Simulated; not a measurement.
Molecular dynamics of BN

input.yaml

```yaml
crystal:
  lattice:
    - [7.53, 0.0, 0.0]
    - [-3.765, 6.521171, 0.0]
    - [0.0, 0.0, 11.0]
  atoms:
    - { symbol: B, position: [0.0, 0.0, 0.0909091] }
    - { symbol: "N", position: [0.22222222, 0.11111111, 0.0909091] }
    - { symbol: B, position: [1.0e-08, 0.33333334, 0.0909091] }
    - { symbol: "N", position: [0.22222223, 0.44444445, 0.0909091] }
    - { symbol: B, position: [1.0e-08, 0.66666668, 0.0909091] }
    - { symbol: "N", position: [0.22222223, 0.7777778, 0.0909091] }
    - { symbol: B, position: [0.33333333, 0.0, 0.0909091] }
    - { symbol: "N", position: [0.55555555, 0.11111111, 0.0909091] }
    - { symbol: B, position: [0.33333333, 0.33333334, 0.0909091] }
    - { symbol: "N", position: [0.55555555, 0.44444445, 0.0909091] }
    - { symbol: B, position: [0.33333334, 0.66666668, 0.0909091] }
    - { symbol: "N", position: [0.55555556, 0.7777778, 0.0909091] }
    - { symbol: B, position: [0.66666665, 0.0, 0.0909091] }
    - { symbol: "N", position: [0.88888887, 0.11111111, 0.0909091] }
    - { symbol: B, position: [0.66666666, 0.33333334, 0.0909091] }
    - { symbol: "N", position: [0.88888888, 0.44444445, 0.0909091] }
    - { symbol: B, position: [0.66666667, 0.66666668, 0.0909091] }
    - { symbol: "N", position: [0.88888889, 0.7777778, 0.0909091] }
basis:
  ecutwfc: 420.0
kpoints:
  mp_grid: { grid: [2, 2, 1] }
hamiltonian:
  xc: pbe
  dispersion: d3bj
scf:
  occupations: { method: fermi_dirac, width: 0.02 }
  lower_state_search: "off"
md:
  timestep: 1
  n_steps: 180
  ensemble: nvt_nose_hoover
  temperature: 700.0
  initial_velocities: maxwell_boltzmann
  seed: 564990
  nose_hoover: { tau: 50.0, chain_length: 5 }
```

Run as:

```bash
$ dft run input.yaml --threads 1 --pin off --max-ram 3072MiB --backend cpu --events-out ev --progress --plain --runs-dir out
```

It starts from a relaxed structure.

Output, in part (step lines):

```
md step     0: t =     0.00 fs  T =   700.0 K  F+E_penalty+E_count = -4883.24113521 eV  E_kin = 1.538194 eV  conserved = -4881.70294123 eV  (7 SCF iters)
md step     1: t =     1.00 fs  T =   678.2 K  F+E_penalty+E_count = -4883.19249807 eV  E_kin = 1.490297 eV  conserved = -4881.70220601 eV  (8 SCF iters)
md step     2: t =     2.00 fs  T =   617.6 K  F+E_penalty+E_count = -4883.05750658 eV  E_kin = 1.357213 eV  conserved = -4881.70034516 eV  (8 SCF iters)
md step     3: t =     3.00 fs  T =   531.4 K  F+E_penalty+E_count = -4882.86519907 eV  E_kin = 1.167606 eV  conserved = -4881.69780699 eV  (8 SCF iters)
md step     4: t =     4.00 fs  T =   437.2 K  F+E_penalty+E_count = -4882.65530674 eV  E_kin = 0.960653 eV  conserved = -4881.69520793 eV  (7 SCF iters)
md step     5: t =     5.00 fs  T =   353.4 K  F+E_penalty+E_count = -4882.46856278 eV  E_kin = 0.776473 eV  conserved = -4881.69317924 eV  (4 SCF iters)
md step     6: t =     6.00 fs  T =   294.2 K  F+E_penalty+E_count = -4882.33682527 eV  E_kin = 0.646453 eV  conserved = -4881.69218001 eV  (3 SCF iters)
md step     7: t =     7.00 fs  T =   266.8 K  F+E_penalty+E_count = -4882.27590543 eV  E_kin = 0.586271 eV  conserved = -4881.69235156 eV  (3 SCF iters)
[... lines left out ...]
md step   179: t =   179.00 fs  T =   509.2 K  F+E_penalty+E_count = -4881.31207212 eV  E_kin = 1.118864 eV  conserved = -4881.68768233 eV  (3 SCF iters)
md step   180: t =   180.00 fs  T =   408.8 K  F+E_penalty+E_count = -4881.08748398 eV  E_kin = 0.898277 eV  conserved = -4881.68496222 eV  (7 SCF iters)
```

The steps, from the saved trajectory:

| time (fs) | T (K) | potential energy less start (eV) | conserved less start (meV/atom) |
| --- | --- | --- | --- |
| 0.0 | 700 | 0.000 | 0.00 |
| 6.0 | 294 | 0.904 | 0.60 |
| 12.0 | 395 | 0.688 | 0.21 |
| 18.0 | 275 | 0.979 | 0.51 |
| 24.0 | 467 | 0.589 | 0.17 |
| 30.0 | 281 | 1.056 | 0.52 |
| 36.0 | 344 | 0.961 | 0.33 |
| 42.0 | 319 | 1.082 | 0.44 |
| 48.0 | 345 | 1.083 | 0.41 |
| 54.0 | 421 | 0.983 | 0.45 |
| 60.0 | 410 | 1.072 | 0.42 |
| 66.0 | 433 | 1.067 | 0.53 |
| 72.0 | 651 | 0.647 | 0.34 |
| 78.0 | 524 | 0.980 | 0.56 |
| 84.0 | 487 | 1.109 | 0.42 |
| 90.0 | 472 | 1.184 | 0.65 |
| 96.0 | 755 | 0.626 | 0.27 |
| 102.0 | 469 | 1.313 | 0.69 |
| 108.0 | 563 | 1.161 | 0.47 |
| 114.0 | 502 | 1.350 | 0.63 |
| 120.0 | 563 | 1.278 | 0.42 |
| 126.0 | 291 | 1.926 | 0.80 |
| 132.0 | 555 | 1.396 | 0.45 |
| 138.0 | 548 | 1.485 | 0.73 |
| 144.0 | 752 | 1.113 | 0.54 |
| 150.0 | 699 | 1.300 | 0.56 |
| 156.0 | 476 | 1.845 | 0.81 |
| 162.0 | 756 | 1.271 | 0.61 |
| 168.0 | 973 | 0.859 | 0.68 |
| 174.0 | 977 | 0.884 | 0.46 |
| 180.0 | 409 | 2.154 | 1.00 |

All steps were run. The conserved energy stayed within 1 meV per atom of its start (net change 1 meV per atom), so the integration is sound. The mean temperature of the second half is 11 % below the set value. A run of 0.18 ps of so small a system gives no equilibrium averages. Limits of this set-up: slab without dipole correction.

Mean squared displacements from the first frame to the last, about the centre of mass: B 0.02 Å², N 0.02 Å².

Last frame:

```xyz
18
Lattice="7.5300 0.0000 0.0000 -3.7650 6.5212 0.0000 0.0000 0.0000 11.0000" Properties=species:S:1:pos:R:3
B -0.008 0.014 0.976
N 1.276 0.709 1.006
B -1.276 2.114 0.947
N 0.051 2.862 0.808
B -2.555 4.371 1.171
N -1.278 5.036 0.970
B 2.494 -0.072 1.224
N 3.696 0.726 1.231
B 1.310 2.080 0.837
N 2.489 2.918 0.929
B -0.001 4.340 0.930
N 1.231 5.164 1.076
B 5.020 0.025 0.976
N 6.349 0.713 0.913
B 3.775 2.284 0.945
N 5.020 2.897 1.040
B 2.545 4.361 1.060
N 3.748 5.095 0.978
```

Run time: 11 min on 1 thread of Arm Neoverse V2 (shared host), peak memory 0.69 GiB.
